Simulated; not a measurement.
These are results of DFT PBE, scalar-relativistic, plane waves, PAW, and for the lanthanide a 4f-in-core norm-conserving potential, not measurements. All cells share a 690 eV cutoff and Γ-centred k meshes spaced about 0.3 Å⁻¹ or finer (0.25 for metals, 2π included). No spin polarisation.

All energies are static (0 K, no zero-point motion).

Compare these two cells of Ba2Ho3Te, each relaxed at this level.

A.

```xyz
6
Lattice="4.0793 0.0000 0.0000 0.0000 5.6398 0.0000 0.0000 0.0000 9.8138" Properties=species:S:1:pos:R:3 pbc="T T T"
Ba    0.0000    0.0000    0.0847
Ba    0.0000    2.8199    4.7814
Ho    2.0396    2.8199    8.1656
Ho    2.0396    2.8199    1.7799
Ho    2.0396    0.0000    6.4738
Te    2.0396    0.0000    3.2490
```

B.

```xyz
6
Lattice="3.9672 0.0000 0.0000 -1.9836 3.4357 0.0000 0.0000 0.0000 16.9239" Properties=species:S:1:pos:R:3 pbc="T T T"
Ba    0.0000    2.2905   13.7524
Ba    1.9836    1.1452    3.1714
Ho    0.0000    2.2905    6.4703
Ho    1.9836    1.1452   10.4536
Ho    0.0000    0.0000    0.0000
Te    0.0000    0.0000    8.4619
```

Problem. Which would you expect to be lower, and how large is the difference?

Solution. B is lower, by 58 meV/atom. A has space group Pmm2 (No. 25), 37.6 Å³/atom and no gap on its mesh; B has space group P-3m1 (No. 164), 38.4 Å³/atom and no gap. Counting Ba or Ho atoms around Te (for each partner element, those within 1.25 times its shortest distance or 1.15 times the sum of covalent radii, where it is the nearest in units of that sum or under 1.3), A has Te 9 and B has Te 6. In A, Ba on its first site has 2 Te at 3.76 Å, 10 Ho at 3.87–3.99 Å and 2 Ba at 4.08 Å; around Ho on its first site lie 3 Ho at 3.29–3.43 Å, 6 Ba at 3.89–3.95 Å and 2 Ho at 4.08 Å; around Te lie 3 Ho at 3.18–3.22 Å, 6 Ba at 3.76–3.80 Å and 2 Te at 4.08 Å; 3 more sites not described. In B, around Ba lie 6 Ho at 3.91–4.02 Å and 6 Ba at 3.97 Å; Ho on a site of symmetry 3m has 3 Te at 3.04 Å, 6 Ho at 3.97 Å and 3 Ba at 4.02 Å; Te has 6 Ho at 3.04 Å; 1 more site not described. Both come from trial cells of a structure search, whose lowest cell (P-3m1, 43.4 Å³/atom) lies 56 meV/atom below the lower of the two.

Spin–orbit coupling, which can matter for Te, is left out. Cells relaxed within their symmetry can be saddle points. Some structure types and database cells were kept out of the candidates from the start, so a known form may be missing.

The lanthanide is trivalent by construction, without f bands, f moments or other valences.

Time and hardware: 3 of the runs behind this (PBE cell relaxation; inputs of 6 atoms) needed 3.6 to 7.9 min of wall time each, on one thread of Arm Neoverse V2. Launch command: `dft run input.yaml --threads 1 --pin off --max-ram 2816MiB --backend cpu --events-out ev --progress --plain --runs-dir out`. The hosts were shared, and the program was a development build.
